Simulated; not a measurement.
**Ca3SbN: relaxation**

Run with:

```bash
dft run input.yaml --threads 2 --pin off --max-ram 3584MiB --backend cpu --events-out ev --progress --plain --runs-dir out
```

Input:

```yaml
crystal:
  lattice:
    - [5.051939, 0.0, 0.0]
    - [0.0, 5.051939, 0.0]
    - [0.0, 0.0, 5.051939]
  atoms:
    - { symbol: "N", position: [0.0, 0.0, 0.0] }
    - { symbol: Sb, position: [0.5, 0.5, 0.5] }
    - { symbol: Ca, position: [0.0, 0.5, 0.5] }
    - { symbol: Ca, position: [0.5, 0.0, 0.5] }
    - { symbol: Ca, position: [0.5, 0.5, 0.0] }
  symmetry: { tolerance: 0.0003 }
kpoints:
  mp_grid: { grid: [5, 5, 5], shift: [0, 0, 0] }
magnetization:
  spin_polarized: false
scf:
  occupations: { method: cold, width: 0.2503 }
  lower_state_search: "off"
hamiltonian:
  pseudopotentials: { kind: paw }
  xc: r2scan
basis:
  ecutwfc: 500
  fft_grid_basis: typed
relax:
  max_steps: 60
  f_tol: 0.03
output:
  forces: true
  stress: true
  eigenvalues: true
  bader: true
  populations: true
  elf: true
  write_potential: true
  volumetric_format: npy
  dos:
    e_range: [-12, 8]
    de: 0.05
    projected: { site_lists: { Ca: [Ca], "N": ["N"], Sb: [Sb] } }
checkpoint:
  read: saved_state
```

Origin of the cell: a known structure type with other elements, at an estimated volume, so it need not be a known compound.

The saved state is a converged single point of the same cell.

Output (shortened):

```
Warning: output.stress: scf.convergence.dr2_threshold = 1e-7 eV (the SCF's general default) is looser than the 5e-10 eV advised for a printed stress (1e-10 eV for each atom of the cell: 5). W […]
Pseudopotentials: kind: paw
Pseudopotential: N, paw, valence charge 5, recommended cutoff 500 eV (meta_gga), N.paw
Pseudopotential: Sb, paw, valence charge 15, recommended cutoff 500 eV (meta_gga), Sb.paw
Pseudopotential: Ca, paw, valence charge 10, recommended cutoff 500 eV (meta_gga), Ca.paw
Functional definition: r2SCAN
  exchange = r2scan_x(k0 = k0, k1 = k1, a1 = a1)
  correlation = r2scan_c
Crystal: 5 atoms, lattice volume = 128.936 Å³
Basis set: ecut = 500 eV, 3239 PW (Γ), exchange–correlation on 160×160×160 points (64 copies of the dense FFT grid, shifted against one another)
Bands: 30, of which v1, the nominal top of the filled ones, is band 25 counted from 1 (24 counted from 0)
[… 13 lines left out …]
Initial density: read from a saved state, or passed on in memory by an earlier SCF of this step, an earlier step, the calling program or the single point that the run made first
Functional: x = r2scan, c = r2scan; τ floored in thin density (d = 2e-4 eV/Å³)
SCF iter   1: F=—  HF=-12343.202842 eV  Δρ=1.11e-3  dr2=2.31e-3  dr2_τ=5.12e-4
SCF iter   2: F=—  HF=-12343.201304 eV  S|Δr|=   1.55e-2  Δρ=1.18e-3  dr2=2.27e-3  dr2_τ=3.95e-4
SCF iter   3: F=—  HF=-12343.203598 eV  S|Δr|=   6.86e-3  Δρ=4.00e-4  dr2=5.33e-5  dr2_τ=4.89e-5
SCF iter   4: F=—  HF=-12343.204509 eV  S|Δr|=   1.90e-3  Δρ=7.74e-5  dr2=1.67e-5  dr2_τ=1.37e-6
SCF iter   5: F=—  HF=-12343.204563 eV  S|Δr|=   1.12e-4  Δρ=4.75e-5  dr2=5.98e-6  dr2_τ=2.98e-7
SCF iter   6: F=—  HF=-12343.204489 eV  S|Δr|=   2.10e-4  Δρ=1.82e-5  dr2=7.50e-7  dr2_τ=6.27e-8
SCF iter   7: F=-12343.204512 eV  HF=-12343.204512 eV  S|Δr|=   5.94e-5  Δρ=2.65e-6  dr2=1.14e-8  dr2_τ=7.18e-10
relax step   1: F+E_penalty+E_count = -12343.293485 eV  Δ(F+E_penalty+E_count) = +0.000e0 eV  max|allowed force component| = 0.0 eV/Å  Δτ_max = 0.0000 Å  (7 SCF iters, accepted)
Error: no Bader charges are given: the all-electron density holds 118.012 electrons where the nuclei and the cell's charge leave 118.000. A PAW file whose waves and augmentation charges disag […]
SCF converged after 7 iterations
Stability not checked: this state was not tested for a lower state beside it, because cold or Methfessel-Paxton smearing, or corrected tetrahedra, fill the levels in a way that the test cannot read (fill_not_monotonic; […]
the last check of whether an eigenvalue changes by more than its tolerance under the output density was not made (final_scf_not_used)
Free energy (F): -12343.204512 eV
F+E_penalty+E_count: -12343.293485 eV  (lagrangian_ev)
Harris-Foulkes:  -12343.204512 eV  (|F-HF|=3.03e-9)
Internal energy: -12343.211829 eV  (E = F + TS)
E sigma→0 (E₀):  -12343.206951 eV
[… 33 lines left out …]
--- Relaxed structure (1 steps of the walk, 1 accepted, 0 SCFs on fresh bases) ---
  F+E_penalty+E_count = -12343.293485 eV   max|allowed force component| = 0.0 eV/Å
  beside F it holds: electron-count term
--- Löwdin populations: 5 sites ---
  site symbol       q [e]
     0      N      6.3443
     1     Sb     17.0146
     2     Ca      8.4543
     3     Ca      8.4543
     4     Ca      8.4543
  spilling = 0.025794 (of n_electrons = 50.011650)
```

The run ended with an error.

Caveats: no spin, though holes on the anions or broken bonds may carry moments; no spin-orbit coupling, though heavy elements are present; the SCF threshold is looser than advised for a stress; the relaxation held the start's symmetry, so the end may be a saddle point; wide smearing.

It ran for 20 s on 2 threads of Arm Neoverse V2 (shared host), peak memory 0.67 GiB, from a saved density.
